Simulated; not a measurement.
One input, then a changed one: TaRu

First run: DFT, PBE, norm-conserving pseudopotentials, the program's default files, scalar-relativistic.

Command: `dft run input.yaml --threads 1 --pin off --max-ram 2048MiB --backend cpu --events-out ev --progress --plain --runs-dir out` It took 16 s on 1 thread of Arm Neoverse V2, on a shared host, peak memory 0.4 GiB.

```yaml
crystal:
  lattice:
    - [3.1734620262, 0.0, 0.0]
    - [0.0, 3.1734620262, 0.0]
    - [0.0, 0.0, 3.1734620262]
  atoms:
    - { symbol: Ta, position: [0.5, 0.5, 0.5] }
    - { symbol: Ru, position: [0.0, 0.0, 0.0] }
kpoints:
  mp_grid: { grid: [13, 13, 13] }
scf:
  occupations: { method: fermi_dirac, width: 0.05 }
hamiltonian:
  xc: pbe
  pseudopotentials: { kind: nc }
output:
  forces: true
  stress: true
  eigenvalues: true
```

The cell comes from a relaxation on PAW files under the same functional, begun from a database entry that needn't be the ground state.

It converges in 10 SCF iterations at a pressure of 0.16 GPa, cutoff 1143 eV.

The input is then changed:

```diff
   occupations: { method: fermi_dirac, width: 0.05 }
+  convergence: { dr2_threshold: 0.0001 }
 hamiltonian:
   eigenvalues: true
+accuracy: medium
```

**Question.** Predict the outcome of the changed run.

**Answer.** It converges in 6 SCF iterations at a pressure of 0.16 GPa, cutoff 1143 eV, free energy 0.0 meV/atom against the first run's. The settings are coarser than usual, but the energy hardly moved.
